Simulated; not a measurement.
Relaxed sheet of PbSe₂ (a trial structure of the 1H type):

```
Pb Se
1.0
     3.84895    0.00000    0.00000
    -1.92448    3.33329    0.00000
     0.00000    0.00000   32.00000
Pb Se
1 2
Cartesian
  0.0000 0.0000 16.0000
  0.0000 2.2222 17.8323
  0.0000 2.2222 14.1677
```

Theory: DFT PBE+D3(BJ), scalar-relativistic, plane waves, PAW. Plane waves to 420 eV, a k mesh through Γ of 12×12×1 on the computed 3-atom cell and Gaussian smearing (0.10 eV); no spin polarisation. The sheet is isolated along c (Coulomb cut-off).

Atoms relax at each strain; stress is positive in compression. Unstrained: gap none (metal or semimetal), thickness 3.665 Å.

(1) How does it respond to strain along x (y held) of -2, +2, +5 %?

Spin-orbit coupling is left out, which matters for the bands of heavy elements.

Results:

(1)
| strain (%) | ΔE (meV/cell) | σxx (N/m) | σyy (N/m) | gap | thickness (Å) |
| --- | --- | --- | --- | --- | --- |
| -2 | 7.5 | 0.90 | 0.41 | none (metal or semimetal) | 3.686 |
| +2 | 7.9 | -0.86 | -0.36 | none (metal or semimetal) | 3.645 |
| +5 | 44.6 | -1.91 | -0.79 | none (metal or semimetal) | 3.615 |

Wall times with 3 atoms in the input, where recorded: PBE+D3(BJ) cell relaxation, 2.2 min; PBE+D3(BJ) relaxation (3 runs), 2.5 to 3.2 min each. They ran on one thread (processor not recorded). The times give a sense of scale, and aren't a controlled comparison. The program was a development build.
